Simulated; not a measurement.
**Sb started midway between two neighbours in zincblende GaSb, 65 atoms, charge −1**

All numbers come from an electronic-structure code (PAW, plane waves, no spin–orbit coupling) at the single k point (¼, ¼, ¼) without its symmetry partners. The atoms were relaxed with PBEsol in a fixed cell; other functionals are single points on those atoms unless said otherwise. The valence top and gap of the host come from its small cell on a dense mesh, with the band extrema sought between the mesh points, lined up by the mean potential, PBEsol gap 0.00 eV, r²SCAN gap 0.48 eV. The charge correction uses an assumed dielectric constant of 15.7.

Relaxed structure:

```
Ga Sb
1.0
    12.22679    0.00000    0.00000
     0.00000   12.22679    0.00000
     0.00000    0.00000   12.22679
Ga Sb
32 33
Direct
  0.00014 0.00380 0.00013
  0.00550 0.99681 0.50362
  0.00252 0.50082 0.00253
  0.99974 0.50086 0.50060
  0.50356 0.99682 0.00550
  0.50167 0.99827 0.50164
  0.50062 0.50084 0.99971
  0.40544 0.39665 0.40543
  0.25300 0.25442 0.00433
  0.24937 0.25263 0.49972
  0.24890 0.75639 0.00022
  0.25331 0.75144 0.49734
  0.75191 0.25443 0.99882
  0.76246 0.24425 0.49797
  0.75101 0.75480 0.99808
  0.75220 0.75463 0.49346
  0.25035 0.00487 0.25036
  0.24863 0.00581 0.75147
  0.25330 0.52079 0.25328
  0.23775 0.51361 0.75819
  0.75145 0.00585 0.24862
  0.74786 0.00539 0.74786
  0.75821 0.51365 0.23777
  0.75135 0.51265 0.75129
  0.00432 0.25446 0.25302
  0.99885 0.25442 0.75193
  0.00027 0.75638 0.24887
  0.99805 0.75477 0.75100
  0.49971 0.25265 0.24938
  0.49799 0.24432 0.76243
  0.49735 0.75143 0.25329
  0.49353 0.75458 0.75217
  0.12556 0.12976 0.12561
  0.12389 0.13031 0.62818
  0.12398 0.63325 0.12393
  0.12183 0.63311 0.62294
  0.62815 0.13030 0.12385
  0.62324 0.13103 0.62326
  0.62295 0.63309 0.12182
  0.62467 0.63746 0.62458
  0.37457 0.38448 0.12937
  0.35741 0.37054 0.65222
  0.37512 0.87708 0.12897
  0.37226 0.88020 0.62683
  0.87908 0.37747 0.12567
  0.87412 0.38011 0.62729
  0.87479 0.87989 0.12474
  0.87316 0.87828 0.62620
  0.37852 0.12568 0.37852
  0.37483 0.12057 0.88607
  0.38971 0.62547 0.38969
  0.37469 0.62928 0.87986
  0.88613 0.12052 0.37483
  0.87523 0.12802 0.87525
  0.87989 0.62931 0.37468
  0.87974 0.62860 0.87978
  0.12940 0.38448 0.37456
  0.12568 0.37746 0.87911
  0.12895 0.87710 0.37514
  0.12470 0.87986 0.87477
  0.65227 0.37051 0.35739
  0.62734 0.38015 0.87408
  0.62684 0.88021 0.37220
  0.62620 0.87828 0.87316
  0.57618 0.41625 0.57610
```

Chemical potentials μ are those of reference phases of the elements at zero temperature by the same functional (the usual solids, diamond for C, grey Sn, and the molecules H2, N2, O2, F2, Cl2, Br2 and S8).

```tsv
functional	E(defect) − E(host) − Σ nμ + q·E_VBM (eV)	monopole (eV)	alignment (eV)	formation energy at E_F = VBM (eV)	moment (μB)	wall time, shared host
PBEsol	3.41	0.11	-0.21	3.31	0.0	28 s on NVIDIA GB200 (relaxation)
r²SCAN	4.82	0.11	-0.20	4.73	0.0	10 s on NVIDIA GB200
```

Q: How does the monopole term follow by hand for this cubic cell?

A: q²·α·e²/(4πε₀)/(2εL) with the Madelung constant α = 2.837 and e²/4πε₀ = 14.40 eV·Å: 1 × 2.837 × 14.40 / (2 × 15.7 × 12.227) = 0.11 eV.

r²SCAN one-electron levels near the gap (the ten most localised at most), from the host's valence top, not corrected for the charge's images:

```
level (eV)  spin  filling  atoms sharing it  element of the atom with most weight
     -0.26  down     1.00              34.4                                spread
     -0.26    up     1.00              34.5                                spread
      0.63    up     1.00              30.8                                spread
      0.63  down     1.00              30.8                                spread
```

The charge may sit partly in a band of the host, at the cell's one k point and not at the band edge; then the formation energy is too high and the charge correction doesn't apply as it stands.

All elements are taken at their own reference at once; growth conditions shift these energies, within the limits that competing phases set.

One k point and a cell of this size can leave errors of several tenths of an eV in such numbers.
